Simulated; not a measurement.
These are results of DFT PBE, scalar-relativistic, plane waves, PAW, and for the lanthanide a 4f-in-core norm-conserving potential, not measurements. All cells share a 690 eV cutoff and Γ-centred k meshes spaced at most about 0.3 Å⁻¹ (about 0.25 or finer for metals, 2π included). No spin polarisation in the final relaxations.

Temperature and zero-point effects are left out. All come from trial cells, and lower structures may exist.

**Question.** Which of these relaxed structures of SmGaTe3 is the lowest in energy?
A.

```
Sm Ga Te
1.0
     6.40561    0.00000    0.00000
    -3.20281    5.54742    0.00000
     0.00000    0.00000    6.09637
Sm Ga Te
1 1 3
Direct
  0.00000 0.00000 0.00000
  0.00000 0.00000 0.50000
  0.50000 0.00000 0.00000
  0.00000 0.50000 0.00000
  0.50000 0.50000 0.00000
```

B.

```
Sm Ga Te
1.0
     5.98715    0.00000    0.00000
     0.00000    5.98715    0.00000
     0.00000    0.00000    5.98715
Sm Ga Te
1 1 3
Direct
  0.50000 0.50000 0.50000
  0.00000 0.00000 0.00000
  0.50000 0.50000 0.00000
  0.00000 0.50000 0.50000
  0.50000 0.00000 0.50000
```

C.

```
Sm Ga Te
1.0
     5.37283    0.00000    0.00000
     0.00000    5.37283    0.00000
     0.00000    0.00000    5.37283
Sm Ga Te
1 1 3
Direct
  0.00000 0.00000 0.00000
  0.50000 0.50000 0.50000
  0.00000 0.50000 0.50000
  0.50000 0.00000 0.50000
  0.50000 0.50000 0.00000
```

**Answer.** C. It has the cubic perovskite type, space group Pm-3m (No. 221); the next, B, with space group Pm-3m (No. 221), lies 27 meV/atom higher. Counting Te atoms around Ga and Sm (those within 1.25 times the shortest such distance or 1.15 times the sum of covalent radii, 1.27 where that leaves under three; the shortest distance is added where it exceeds 1.18 times the sum of covalent radii), the lowest has Sm 12, Ga 6 and the next has Sm 6, Ga 12 from 4.2 Å.

These runs have no spin–orbit coupling, which can matter for Te. Ga stands nearly free of neighbours here, and without spin polarisation the energy of such atoms comes out too high. Cells relaxed within their symmetry can be saddle points. Some structure types and database cells were kept out of the candidates from the start, so a known form may be missing.

The lanthanide is trivalent by construction, without f bands, f moments or other valences.

Time and hardware: 3 of the runs behind this (PBE cell relaxation; inputs of 5 atoms) needed 3.5 to 6.8 min of wall time each, on one thread of Intel Xeon at 2.5 GHz (Skylake/Cascade Lake). Launch command: `dft run input.yaml --threads 1 --pin off --max-ram 2560MiB --backend cpu --events-out ev --progress --plain --runs-dir out`. The hosts were shared, so the times are rough. The program was a development build.
